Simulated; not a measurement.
The calculation used DFT PBE, scalar-relativistic, plane waves, PAW. Settings: cutoff 420 eV, Γ-centred meshes spaced at most about 0.3 Å⁻¹, and about 0.25 Å⁻¹ or finer for metals (2π included), Gaussian smearing. No spin polarisation.

Each guess is relaxed in cell and atoms at zero pressure, on a coarse mesh first where it starts far from rest and then on a converged one. The steps can't lower the symmetry of the start, but it can rise. Energies are static (0 K, no zero-point motion).

Two unrelaxed guesses for LiSi3N2:

A.

```cif
data_structure
_symmetry_space_group_name_H-M 'C2/m'
_symmetry_Int_Tables_number 12
_cell_length_a 9.8489
_cell_length_b 4.2884
_cell_length_c 3.2631
_cell_angle_alpha 90.000
_cell_angle_beta 101.339
_cell_angle_gamma 90.000
_cell_volume 135.13
loop_
_atom_site_label
_atom_site_type_symbol
_atom_site_symmetry_multiplicity
_atom_site_Wyckoff_symbol
_atom_site_fract_x
_atom_site_fract_y
_atom_site_fract_z
_atom_site_occupancy
Li1 Li 2 a 0.00000 0.00000 0.00000 1
Si1 Si 4 i 0.64665 0.50000 0.58916 1
Si2 Si 2 b 0.00000 0.50000 0.00000 1
N1 N 4 i 0.83578 0.50000 0.42138 1
```

B.

```cif
data_structure
_symmetry_space_group_name_H-M 'P-4m2'
_symmetry_Int_Tables_number 115
_cell_length_a 3.1475
_cell_length_b 3.1475
_cell_length_c 6.9918
_cell_angle_alpha 90.000
_cell_angle_beta 90.000
_cell_angle_gamma 90.000
_cell_volume 69.26
loop_
_atom_site_label
_atom_site_type_symbol
_atom_site_symmetry_multiplicity
_atom_site_Wyckoff_symbol
_atom_site_fract_x
_atom_site_fract_y
_atom_site_fract_z
_atom_site_occupancy
Li1 Li 1 b 0.50000 0.50000 0.00000 1
Si1 Si 2 g 0.50000 0.00000 0.38354 1
Si2 Si 1 a 0.00000 0.00000 0.00000 1
N1 N 2 g 0.50000 0.00000 0.73987 1
```

**Question.** Do they relax into the same structure? If not, which is lower?

**Answer.** No. B ends lower, by 260 meV/atom. A: C2/m at 11.3 Å³/atom → Cmmm at 14.7 Å³/atom; B: P-4m2 at 11.5 Å³/atom → P-4m2 at 11.4 Å³/atom. The shortest distance is 1.77 Å (Si–N) in the end of A and 1.82 Å (Si–N) in the end of B. The end of B holds Si–Si nets (shortest 2.51 Å); in the end of A the shortest Si–Si distance is 2.58 Å, near bonding range too. End of A. Conventional cell: a = 5.057 Å, b = 12.887 Å, c = 2.699 Å. Around Li lie 2 Si at 2.53 Å, 2 Li at 2.70 Å and 8 N at 3.10 Å; Si on a site of symmetry m2m has 1 N at 1.77 Å; N is surrounded by 3 Si at 1.77–1.80 Å, 1 N at 2.38 Å, 2 N at 2.70 Å and 4 Li at 3.10 Å; 1 more site not described. End of B. Conventional cell: a = 3.482 Å, c = 5.643 Å. Li is surrounded by 4 N at 1.89 Å and 4 Si at 2.46 Å; around Si on a site of symmetry 2mm lie 1 N at 1.82 Å and 4 Si at 2.51 Å; around N lie 3 Si at 1.82–1.89 Å and 2 Li at 1.89 Å; 1 more site not described.

Ends held by symmetry can be saddle points. In P-4m2, Cmmm an odd number of electrons in the primitive cell allows no gap without spin; a larger cell or a magnetic state could open one.
